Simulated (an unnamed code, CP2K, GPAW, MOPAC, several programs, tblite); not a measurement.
MgSe (NiAs type) from semi-empirical methods to plane-wave DFT

MgSe built on the NiAs prototype, relaxed with r2SCAN in the unnamed code, was computed with several methods. Space group P6_3/mmc (No. 194), hexagonal; a = 3.846 Å, c = 6.416 Å in the conventional setting, 20.55 Å³ an atom. Mg is surrounded by 6 Se at 2.74 Å; Se is surrounded by 6 Mg at 2.74 Å. Spin-unpolarised throughout. Whether this structure exists isn't addressed.

```
Mg Se
1.0
     3.84604    0.00000    0.00000
    -1.92302    3.33077    0.00000
     0.00000    0.00000    6.41603
Mg Se
2 2
Direct
  0.00000 0.00000 0.00000
  0.00000 0.00000 0.50000
  0.33333 0.66667 0.25000
  0.66667 0.33333 0.75000
```

Gaps and times are for a single point on this cell; volume and bulk modulus come from each method's own relaxation or energy curve at fixed shape, which is too stiff where a cell has free coordinates or axes. Times are rough, from shared hosts (Arm Neoverse V1), and each method has its own mesh and cell size. A dagger marks a closed or tiny gap in a crystal that DFT finds insulating: a failure of the method or a wrong SCF state. A double dagger marks a value from a curve with shape and coordinates held. PM7 (MOPAC): levels, charges or heat of formation failed a check of plausibility, so no values are given. PM6 (MOPAC), PM7 (MOPAC), GFN1-xTB (tblite), GFN2-xTB (tblite) treat a cluster of cells at its zone centre, which samples few k points: where these miss a band edge, the gap comes out too large for that reason alone. Gaps from k meshes are read at a limited set of points (mesh, symmetry points, PBE's band edges), so each method's own least gap may be somewhat smaller. xTB and the PM methods were fitted mostly to molecules, and can miss a solid's gap by electronvolts. Minimal bases can be far off for gaps. GLLB-SC's gap includes the derivative discontinuity. d marks a direct gap, i an indirect one (no mark: not told apart), a dash a value that wasn't computed or didn't pass its checks.

```
                              method              kind  gap (eV)  own volume (Å³/atom)  bulk modulus (GPa)  atoms computed  processor time
light PBE (260 eV and a coarse mesh)  light plane-wave    2.38 d                     –                   –               4           1.6 s
                   GFN1-xTB (tblite)     tight binding     0.00†                20.95‡                 48‡              72               –
                                 PBE         semilocal    2.38 d                 20.98                 60‡               4           8.1 s
                      PBE/SZV (CP2K)       small basis    0.63 i                     –                   –               4               –
                   GFN2-xTB (tblite)     tight binding      1.07                     –                   –              72               –
                     PBE/DZVP (CP2K)       small basis    2.29 d                     –                   –               4               –
                         PM7 (MOPAC)    semi-empirical         –                     –                   –              72               –
                              r2SCAN         semilocal    3.13 i                 20.55                 66‡               4            21 s
                         PM6 (MOPAC)    semi-empirical      2.39                     –                   –              72               –
              PBE/single zeta (GPAW)       small basis    2.26 i                     –                   –               4               –
                      GLLB-SC (GPAW)   model potential      4.53                     –                   –               4               –
```

Against r2SCAN (3.13 eV) and with closed or daggered gaps left aside, the nearest gap at the points sampled is that of PM6 (MOPAC) (-0.74 eV) and the farthest that of PBE/SZV (CP2K) (-2.50 eV). r2SCAN is only a yardstick of convenience: semilocal gaps usually lie below measured ones, which GLLB-SC and hybrids aim to mend.

Volumes against r2SCAN's: PBE +2.1 %.

Spin-orbit coupling is left out.
